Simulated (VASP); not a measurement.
## Li2O: work function with PBE+D3(BJ)

Li2O, a slab with vacuum:

```
Li O
1.0
     3.19557    0.00000    0.00000
    -1.59779    2.76745    0.00000
     0.00000    0.00000   25.74123
Li O
10 5
Direct
  0.00000 0.00000 0.27041
  0.33333 0.66667 0.32110
  0.66667 0.33333 0.37237
  0.00000 0.00000 0.42357
  0.33333 0.66667 0.47447
  0.66667 0.33333 0.52553
  0.00000 0.00000 0.57643
  0.33333 0.66667 0.62763
  0.66667 0.33333 0.67890
  0.00000 0.00000 0.72959
  0.66667 0.33333 0.29469
  0.33333 0.66667 0.39795
  0.00000 0.00000 0.50000
  0.66667 0.33333 0.60205
  0.33333 0.66667 0.70531
```

The cell was built by a generator and needn't be a form met in nature.

- Program: VASP 6.6.1
- Task: work function
- Functional: PBE
- Dispersion: D3(BJ)
- Potentials or basis: VASP PAW PBE potentials, release 64 (Li_sv, O)
- Cutoff: 520 eV
- k mesh: 9 × 9 × 1
- Occupations: gaussian, width 0.03 eV
- Spin: no spin polarisation
- Dipole correction: yes
- Further INCAR settings: ALGO = Normal; EDIFF = 1e-06

```
Largest force                          : 0.006 eV/Å
Band gap on the k mesh                 : 2.94 eV, direct
Dispersion energy per atom             : -0.235 eV
Ionisation potential of the upper face : 3.89 eV
```

Forces on the atoms (eV/Å):
```
Li   0.000  0.000 -0.002
Li   0.000  0.000 -0.002
Li   0.000  0.000  0.002
Li   0.000  0.000  0.000
Li   0.000  0.000  0.000
Li   0.000  0.000  0.000
Li   0.000  0.000  0.000
Li   0.000  0.000 -0.002
Li   0.000  0.000  0.002
Li   0.000  0.000  0.002
O    0.000  0.000  0.006
O    0.000  0.000 -0.006
O    0.000  0.000  0.000
O    0.000  0.000  0.006
O    0.000  0.000 -0.006
```

Levels at points of the mesh, in eV from the valence-band top:
```
           k point  band 28  band 29  band 30  band 31  band 32  band 33
(0.00, 0.00, 0.00)    -0.02     0.00     0.00     2.94     3.00     4.25
```

It took 63 s on 4 MPI ranks on AMD EPYC 7R13 Processor (Zen 3), with other jobs on the host, peak memory 0.33 GiB a rank.
